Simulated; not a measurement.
BBi (honeycomb monolayer) at its r2SCAN geometry, run in a PAW code at 4 levels of theory. These are computed values for a non-magnetic cell that may be hypothetical; none is a measurement.

The LDA input:
```yaml
crystal:
  lattice:
    - [3.8548065784, 0.0, 0.0]
    - [-1.9274032892, 3.3383604235, 0.0]
    - [0.0, 0.0, 24.6]
  atoms:
    - { symbol: B, position: [0.3333333333, 0.6666666667, 0.3235327614] }
    - { symbol: Bi, position: [0.6666666667, 0.3333333333, 0.3431339053] }
  periodic: [true, true, false]
kpoints:
  mp_grid: { grid: [12, 12, 1] }
  band_path:
    path: [[0.0, 0.0, 0.0], [0.5, 0.0, 0.0], [0.3333333333, 0.3333333333, 0.0]]
    npoints: 1
hamiltonian:
  xc: lda
scf:
  occupations: { method: fixed }
  n_extra_bands: 4
output:
  forces: true
  stress: true
  eigenvalues: true
```

Main results, then, where recorded, the levels near the gap in eV from the Fermi energy (columns number the bands from 0), one row a point of the path (Γ, M, K):
```
Crystal: 2 atoms, lattice volume = 316.571 Å³
Symmetry: 6 space group operations
Space group: P3m1 (ITA 156)
```
```
Basis set: ecut = 420 eV, 6239 PW (Γ)
k-points: 19 of 144 (time reversal used)
SCF converged after 7 iterations
Free energy (F): -12232.892269 eV
Fermi energy:    -4.888441 eV
--- Forces (eV/Å), atoms counted from 1 ---
  atom   1  B       0.00000      0.00000      0.18307
  atom   2  Bi      0.00000      0.00000    -0.18343
--- 2D stress c σ (N/m, compression-positive) ---
       -1.262757       0.000000       0.000000
        0.000000      -1.262757       0.000000
        0.000000       0.000000       0.000000
  P = ½ c Tr σ = -1.2628 N/m
```
```tsv
band_6	band_7	band_8	band_9	band_10	band_11
-3.188	-0.436	-0.436	1.010	2.763	4.648
-6.938	-2.345	-0.918	1.088	2.010	5.840
-6.794	-4.341	0.000	0.522	4.999	5.016
```

LDA gives a direct gap of 0.52 eV at K.

PBE+SOC. Against the first input these blocks differ (the band path and keys that only write files left aside):
```yaml
hamiltonian:
  xc: pbe
scf:
  occupations: { method: fermi_dirac, width: 0.02 }
  n_extra_bands: 8
magnetization:
  noncollinear: true
  spin_orbit: true
```

```
Basis set: ecut = 420 eV, 6239 PW (Γ)
k-points: 19 of 144 (time reversal used)
SCF converged after 9 iterations
Free energy (F): -12591.767327 eV
Fermi energy:    -4.323292 eV
--- Forces (eV/Å), atoms counted from 1 ---
  atom   1  B       0.00000      0.00000    -0.01425
  atom   2  Bi      0.00000      0.00000      0.01423
--- 2D stress c σ (N/m, compression-positive) ---
        0.492537       0.000000       0.000000
        0.000000       0.492537       0.000000
        0.000000       0.000000       0.000000
  P = ½ c Tr σ = 0.4925 N/m
```
```tsv
band_12	band_13	band_14	band_15	band_16	band_17	band_18	band_19	band_20	band_21	band_22	band_23
-3.646	-3.646	-1.211	-1.211	-0.356	-0.356	0.762	0.762	2.449	2.449	3.816	3.816
-7.364	-7.364	-2.816	-2.816	-1.129	-1.129	0.821	0.821	1.833	1.833	5.581	5.581
-7.475	-6.992	-5.163	-4.196	-0.437	-0.244	0.252	0.266	4.773	4.784	4.822	4.884
```

With PBE+SOC the gap is 0.50 eV and direct, at K. The mean in-plane stress is +0.49 N/m (compression positive), so PBE+SOC would enlarge the cell's area.

HSE06+SOC. Against the first input these blocks differ (the band path and keys that only write files left aside):
```yaml
kpoints:
  mp_grid: { grid: [6, 6, 1] }
hamiltonian:
  xc: hse06
scf:
  occupations: { method: fermi_dirac, width: 0.02 }
  n_extra_bands: 8
magnetization:
  noncollinear: true
  spin_orbit: true
output:
  eigenvalues: true
```

```
Basis set: ecut = 420 eV, 6239 PW (Γ)
k-points: 7 of 36 (time reversal used)
Exchange kernel: α = 0.2500, screened, ω = 0.2079 Å⁻¹, Wigner–Seitz truncation, v(0) = 1046.6379 eV·Å³, q-mesh 6×6×1
hybrid outer 1: dexx = +6.390e-3 eV, tail = 1.31e-5 eV
hybrid outer 2: dexx = +6.920e-7 eV, tail = 1.80e-7 eV, Δε = 1.70e-3 eV
hybrid SCF converged: 2 outer / 10 inner (+7 warm-up)
Free energy (F): -12566.160804 eV
Fermi energy:    -4.415135 eV
```
```tsv
band_12	band_13	band_14	band_15	band_16	band_17	band_18	band_19	band_20	band_21	band_22	band_23
-4.299	-4.299	-1.664	-1.664	-0.702	-0.702	1.130	1.130	2.788	2.788	4.156	4.156
-8.518	-8.518	-3.398	-3.398	-1.414	-1.414	1.052	1.052	2.170	2.170	6.006	6.006
-8.687	-8.173	-5.954	-4.896	-0.621	-0.412	0.413	0.460	5.171	5.253	5.485	5.509
```

HSE06+SOC gives a direct gap of 0.82 eV at K.

PBE0. Against the first input these blocks differ (the band path and keys that only write files left aside):
```yaml
kpoints:
  mp_grid: { grid: [6, 6, 1] }
hamiltonian:
  xc: pbe0
```

```
Basis set: ecut = 420 eV, 6239 PW (Γ)
k-points: 7 of 36 (time reversal used)
Exchange kernel: α = 0.2500, full range, Wigner–Seitz truncation, v(0) = 17409.7242 eV·Å³, q-mesh 6×6×1
hybrid outer 1: dexx = +1.152e-2 eV, tail = 1.88e-5 eV
hybrid outer 2: dexx = +3.044e-7 eV, tail = 4.91e-9 eV, Δε = 1.61e-3 eV, ΔF = 4.05e-3 eV/Å
hybrid SCF converged: 2 outer / 14 inner (+5 warm-up)
Free energy (F): -12550.712962 eV
Fermi energy:    -5.145595 eV
--- Forces (eV/Å), atoms counted from 1 ---
  atom   1  B       0.00000      0.00000      0.01465
  atom   2  Bi      0.00000      0.00000    -0.01454
--- 2D stress c σ (N/m, compression-positive) ---
       -0.607640       0.000000       0.000000
        0.000000      -0.607640       0.000000
        0.000000       0.000000       0.000000
  P = ½ c Tr σ = -0.6076 N/m
```
```tsv
band_6	band_7	band_8	band_9	band_10	band_11
-3.814	-0.722	-0.722	2.119	3.830	5.142
-8.149	-2.836	-1.103	2.088	3.171	7.049
-8.088	-5.017	0.000	1.407	6.233	6.603
```

The PBE0 gap is direct at K: 1.41 eV. The mean in-plane stress is -0.6 N/m (compression positive), so PBE0 would shrink the cell's area. (The program warns that its thresholds are loose for a hybrid's stress.)

Small level splittings and stresses of the hybrids carry the error of their coarser meshes.

Totals of different functionals, or with and without spin-orbit coupling, can't be compared.

Only the levels marked +SOC include spin-orbit coupling.

The meshes of the hybrids are coarse, so their gaps aren't converged to the digits shown.

Time and hardware: 7 timed runs behind this (inputs of 2 atoms) took 4.3 to 59 s of wall time each (median 18 s), on 2 threads of AMD EPYC 7R13 (Zen 3), plus one NVIDIA H100 GPU for 5 of the runs. Among them: LDA single point, 4.3 s on 2 threads; PBE band structure, 6.3 s on 2 threads; PBE relaxation, 15 s on one NVIDIA H100 GPU, with 2 threads; r2SCAN relaxation, 18 s on one NVIDIA H100 GPU, with 2 threads; PBE0 single point, 44 s on one NVIDIA H100 GPU, with 2 threads. This isn't a like-for-like benchmark. The hosts were shared with other jobs. The program was a development build.
